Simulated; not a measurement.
Theory: DFT PBE, scalar-relativistic, plane waves, PAW. Cutoff 420 eV, Γ-centred meshes of about 0.25 Å⁻¹ or finer for metals and 0.3 Å⁻¹ for insulators (2π included), Gaussian smearing. These runs have no spin polarisation.

Temperature and zero-point effects are left out.

Compare these two cells of GeIrPt6, each relaxed at this level.

A.

```cif
data_structure
_symmetry_space_group_name_H-M 'P4/mmm'
_symmetry_Int_Tables_number 123
_cell_length_a 3.9321
_cell_length_b 3.9321
_cell_length_c 8.0009
_cell_angle_alpha 90.000
_cell_angle_beta 90.000
_cell_angle_gamma 90.000
_cell_volume 123.71
loop_
_atom_site_label
_atom_site_type_symbol
_atom_site_symmetry_multiplicity
_atom_site_Wyckoff_symbol
_atom_site_fract_x
_atom_site_fract_y
_atom_site_fract_z
_atom_site_occupancy
Ge1 Ge 1 d 0.50000 0.50000 0.50000 1
Ir1 Ir 1 a 0.00000 0.00000 0.00000 1
Pt1 Pt 1 c 0.50000 0.50000 0.00000 1
Pt2 Pt 1 b 0.00000 0.00000 0.50000 1
Pt3 Pt 4 i 0.00000 0.50000 0.24985 1
```

B.

```cif
data_structure
_symmetry_space_group_name_H-M 'P-6m2'
_symmetry_Int_Tables_number 187
_cell_length_a 5.5392
_cell_length_b 5.5392
_cell_length_c 4.6883
_cell_angle_alpha 90.000
_cell_angle_beta 90.000
_cell_angle_gamma 120.000
_cell_volume 124.58
loop_
_atom_site_label
_atom_site_type_symbol
_atom_site_symmetry_multiplicity
_atom_site_Wyckoff_symbol
_atom_site_fract_x
_atom_site_fract_y
_atom_site_fract_z
_atom_site_occupancy
Ge1 Ge 1 e 0.66667 0.33333 0.00000 1
Ir1 Ir 1 d 0.33333 0.66667 0.50000 1
Pt1 Pt 3 k 0.33169 0.16584 0.50000 1
Pt2 Pt 3 j 0.66129 0.83064 0.00000 1
```

Task: Which form is favoured at zero pressure, and by what margin per atom?

Result: A is lower, by 11 meV/atom. A has space group P4/mmm (No. 123), 15.5 Å³/atom and no gap on its mesh; B has space group P-6m2 (No. 187), 15.6 Å³/atom and no gap. Counting Ir or Pt atoms around Ge (for each partner element, those within 1.25 times its shortest distance or 1.15 times the sum of covalent radii, where it is the nearest in units of that sum or under 1.3), A and B both have Ge 12. Both come from trial cells of a structure search, whose lowest cell (Fm-3m, 15.5 Å³/atom) lies 63 meV/atom below the lower of the two.

For metals, differences of a few meV/atom aren't resolved. These runs have no spin–orbit coupling, which can matter for Ir and Pt. Trial moments fell under 0.15 μB along the way in P4/mmm and P-6m2; another start might hold them. Cells relaxed within their symmetry can be saddle points. Some types were kept out of the candidates beforehand, so the set may lack a known form.

Wall-clock times with 8 atoms in the input, where recorded: PBE single point (2 runs), 47 to 90 s each; PBE cell relaxation (3 runs), 74 s to 3.2 min each. They ran on one thread of Arm Neoverse V1. Launch command: `dft run input.yaml --threads 1 --pin off --max-ram 2560MiB --backend cpu --events-out ev --progress --plain --runs-dir out`. The times give a sense of scale, and aren't a controlled comparison. The hosts were shared, and the program was a development build.
